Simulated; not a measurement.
Write the native input for the program that does the following.

```
Task                : density of states
Functional          : PBE
Potentials or basis : all-electron PAW datasets made for the crystal
Cutoff              : 320 eV (chosen from the basis error)
k mesh              : 8 × 8 × 8
Occupations         : fermi-dirac, width 0.05 eV
Spin                : no spin polarisation
```

The system is TiAs.

```
Ti As
1.0
     0.00000    2.88157    2.88157
     2.88157    0.00000    2.88157
     2.88157    2.88157    0.00000
Ti As
1 1
Cartesian
  0.0000 0.0000 0.0000
  4.3224 4.3224 4.3224
```

The cell was built by a generator and needn't be a form met in nature.

The input as run:

input.yaml

```yaml
crystal:
  lattice:
    - [0.0, 2.88157, 2.88157]
    - [2.88157, 0.0, 2.88157]
    - [2.88157, 2.88157, 0.0]
  atoms:
    - { symbol: Ti, position: [0.0, 0.0, 0.0] }
    - { symbol: As, position: [0.75, 0.75, 0.75] }
kpoints:
  mp_grid: { grid: [8, 8, 8] }
scf:
  occupations: { method: fermi_dirac, width: 0.05 }
hamiltonian:
  xc: pbe
  pseudopotentials: { kind: all_electron, datasets: crystal }
output:
  forces: true
  stress: true
  eigenvalues: true
  dos: { projected: false, de: 0.1, e_range: [-10, 10] }
  elf: true
  volumetric_format: npy
```

Potentials or basis: all-electron PAW datasets made for the crystal.

Run with:

```sh
$ dft run input.yaml --threads 1 --pin off --max-ram 3072MiB --backend cpu --events-out ev --progress --plain --runs-dir out
```

Results of the run:

| Item | Value |
| --- | --- |
| Pressure | 0.0 GPa |
| Band gap on the k mesh | none (metal or under the smearing width) |

Caveat: the program warned that the printed levels may be off, so bands, gaps and densities of states are rough; the density of states is complete only up to the lowest level of the last band computed.

Run time: 11 s on 1 thread of Arm Neoverse V1 (shared host), peak memory 0.44 GiB.
